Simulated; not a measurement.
Method: DFT PBE, scalar-relativistic, plane waves, PAW. All cells share a 420 eV cutoff and Γ-centred k meshes spaced at most about 0.3 Å⁻¹ (about 0.25 or finer for metals, 2π included). No spin polarisation in the final relaxations.

Temperature and zero-point effects are left out. All come from trial cells, and lower structures may exist.

Question: Order these relaxed structures of BeZn₂Te₃ by energy, lowest first, with the energy over the lowest of them.
A. Space group P3m1 (No. 156), trigonal, a = 4.251 Å, c = 10.434 Å. Be has 4 Te at 2.45–2.56 Å; Zn on its first site is surrounded by 4 Te at 2.64–2.66 Å; around Zn on its second site lie 4 Te at 2.64–2.67 Å; Te on its first site has 1 Be at 2.45 Å and 3 Zn at 2.64 Å; 2 more sites not described.
B. Space group P-3m1 (No. 164), trigonal, a = 3.969 Å, c = 9.860 Å. Be is surrounded by 6 Te at 2.72 Å; Zn is surrounded by 6 Te at 2.84–2.90 Å; Te on a site of symmetry 3m is surrounded by 3 Be at 2.72 Å and 3 Zn at 2.90 Å; Te on a site of symmetry -3m is surrounded by 6 Zn at 2.84 Å.
C. Space group I4/mmm (No. 139), tetragonal, a = 4.007 Å, c = 16.852 Å. Be is surrounded by 2 Te at 2.65 Å and 4 Te at 2.83 Å; Zn is surrounded by 6 Te at 2.82–2.95 Å; around Te on a site of symmetry 4mm lie 1 Be at 2.65 Å and 5 Zn at 2.84–2.95 Å; around Te on a site of symmetry 4/mmm lie 2 Zn at 2.82 Å and 4 Be at 2.83 Å.

Answer: A (0 meV/atom), B (346 meV/atom), C (360 meV/atom). Forms: A Be and Zn ordered on zinc blende sites, P3m1; B Be and Zn ordered on rock salt sites, P-3m1; C Be and Zn ordered on rock salt sites, I4/mmm. Counting Te atoms around Be and Zn (those within 1.25 times the shortest such distance or 1.15 times the sum of covalent radii, 1.27 where that leaves under three): A has Be 4, Zn 4; B has Be 6, Zn 6; C has Be 6, Zn 6.

The k mesh leaves some 4 meV/atom of noise in the energy of each metallic cell. These runs have no spin–orbit coupling, which can matter for Te. Cells relaxed within their symmetry can be saddle points. Some candidate types were left out of the draw beforehand, so a known form may be missing.

Cost: 3 of the runs behind this (PBE cell relaxation; inputs of 6 atoms) needed 2.5 to 14 min of wall time each, on one thread of AMD EPYC (Zen 3). Launch command: `dft run input.yaml --threads 1 --pin off --max-ram 2560MiB --backend cpu --events-out ev --progress --plain --runs-dir out`. The hosts were shared, and the program was a development build.
